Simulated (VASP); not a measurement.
Here is a VASP 6.6.1 calculation.

Contents of INCAR:

```
SYSTEM = Ni5C2
PREC = Accurate ; ENCUT = 520
EDIFF = 1E-6 ; ISMEAR = -1
SIGMA = 0.05 ; LREAL = .FALSE.
LASPH = .TRUE. ; NELM = 120
ALGO = Normal ; ISIF = 2
LWAVE = .FALSE. ; LCHARG = .FALSE.
ISPIN = 2 ; MAGMOM = 1 1 1 1 1 0 0
LORBIT = 11 ; LMAXMIX = 4
GGA = RE ; LUSE_VDW = .TRUE.
AGGAC = 0.0 ; NBANDS = 42
```

KPOINTS

```
regular mesh
0
G
  12 12 1
  0 0 0
```

Contents of POSCAR:

```
Ni5C2
1.0
    2.4920000000      0.0000000000      0.0000000000
   -1.2460000000      2.1581353062      0.0000000000
    0.0000000000      0.0000000000     23.8360000000
Ni C
5 2
Direct
    0.0000000000      0.0000000000      0.2726967612
    0.3333333333      0.6666666667      0.3580298708
    0.6666666667      0.3333333333      0.4433629804
    0.0000000000      0.0000000000      0.5286960899
    0.3333333333      0.6666666667      0.6140291995
    0.3333333333      0.6666666667      0.7273032388
    0.6666666667      0.3333333333      0.7273032388
```

Potentials or basis: VASP PAW PBE potentials, release 64 (Ni, C).

Run with:

```sh
$ cat potpaw_PBE.64/Ni/POTCAR potpaw_PBE.64/C/POTCAR > POTCAR
$ mpirun -np 1 vasp_std > vasp.out
```

**Question.** Predict the largest force.

**Answer.** 0.187 eV/Å.

**Question.** Estimate the site moments.

**Answer.** Ni +0.67, +0.69, +0.65; C -0.01, +0.01 μB.

**Question.** Estimate the net moment.

**Answer.** 3.31 μB per cell.

Forces in eV/Å, atoms in the order of the input:
```
Ni   0.000  0.000 -0.137
Ni   0.000  0.000 -0.106
Ni   0.000  0.000  0.018
Ni   0.000  0.000  0.073
Ni   0.000  0.000 -0.054
C    0.000  0.000  0.020
C    0.000  0.000  0.187
```

Caveat: the PAW data sets were made with another functional, which shifts forces and pressure a little.

Time and hardware: the vdW-DF single point behind this (7 atoms in its input) took 10 min of wall time on one MPI rank of AMD EPYC 9R14 (Zen 4). The host was shared with other jobs.
